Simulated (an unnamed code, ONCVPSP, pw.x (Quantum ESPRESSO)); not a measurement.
**Equation-of-state test of one ONCV potential (cobalt)**

ONCVPSP 4.0.1.1 (patched build) input, shortened (lines: element, Z, core and valence counts, functional; n l f; lmax; l rc ep ncon nbas qcut; lloc lpopt rc5 dvloc0; l nproj debl; icmod fcfact rcfact), PBE, scalar-relativistic:

```
  Co 27.00    3    4        4      upf
    1    0    2.00
    2    0    2.00
    2    1    6.00
    3    0    2.00
    3    1    6.00
    3    2    7.00
    4    0    2.00
    2
    0    1.10    0.00    4    9   12.60
    1    1.20    0.00    3    6    9.10
    2    1.50    0.00    3    8   10.90
    4    3    0.85    4.00
    0    2    1.00
    1    2    3.20
    2    1    0.80
    3    4.50    1.15
```

Atomic tests: cutoffs needed: 52 Ha and 61 Ha (the cutoffs (Ha) at which the residual kinetic energy of the hardest occupied pseudo-wave falls to 1 and 0.1 mHa per electron); ghost test: no bound ghost flagged; no localised positive-energy state flagged; largest excitation error: -205 meV (all-electron minus pseudo) for 3s2 3p5 3d7 4s2, out of 4 test configurations.

Crystal test: bcc Co in pw.x 7.5, no spin, 17³ k-points, Fermi–Dirac smearing 0.01 Ry, cutoffs 145/580 Ry. The reference is all-electron LAPW (unnamed code) with the same functional, mesh and smearing; V0 and B0 come from Birch–Murnaghan fits to the pressures at five volumes. Errors are pseudo minus all-electron; Δ is the rms difference of the E(V) curves that follow from these fits, minima aligned, over ±6 % about the mean V0. Mesh and smearing are coarse, so the numbers serve the comparison and aren't converged zero-temperature values; the lattice is a test structure that the element need not adopt. Spin polarisation and strong correlation are left out, which matters for this element.

```json
{"V (Å³/atom)": "10.087", "P all-electron (GPa)": "13.21", "P pseudo (GPa)": "14.70"}
{"V (Å³/atom)": "10.353", "P all-electron (GPa)": "6.01", "P pseudo (GPa)": "7.37"}
{"V (Å³/atom)": "10.618", "P all-electron (GPa)": "-0.22", "P pseudo (GPa)": "1.00"}
{"V (Å³/atom)": "10.883", "P all-electron (GPa)": "-5.61", "P pseudo (GPa)": "-4.48"}
{"V (Å³/atom)": "11.149", "P all-electron (GPa)": "-10.27", "P pseudo (GPa)": "-9.24"}
```

All-electron: a0 = 2.768 Å (V0 = 10.61 Å³/atom), B0 = 232.6 GPa.

Pseudopotential: mean pressure error (GPa): +1.25; a0 (Å): 2.773; a0 error (%): +0.18; B0 error (%): -0.6; Δ (meV/atom): 2.9.

Problem. At the middle volume, how do free energy and pressure move when the wave cutoff is lowered (ecutrho kept at four times it)?

Solution.

| cutoff (Ry) | shift of F (meV/atom) | shift of P (GPa) |
| --- | --- | --- |
| 65 | +8555.4 | -619.93 |
| 87 | +580.4 | -64.79 |
| 116 | +16.5 | -2.14 |

The run at the middle volume (165 k-points, 7 iterations) took about 1.8 min on one core of a shared host (Neoverse-N1, 64 threads, 124 GiB, load 57).
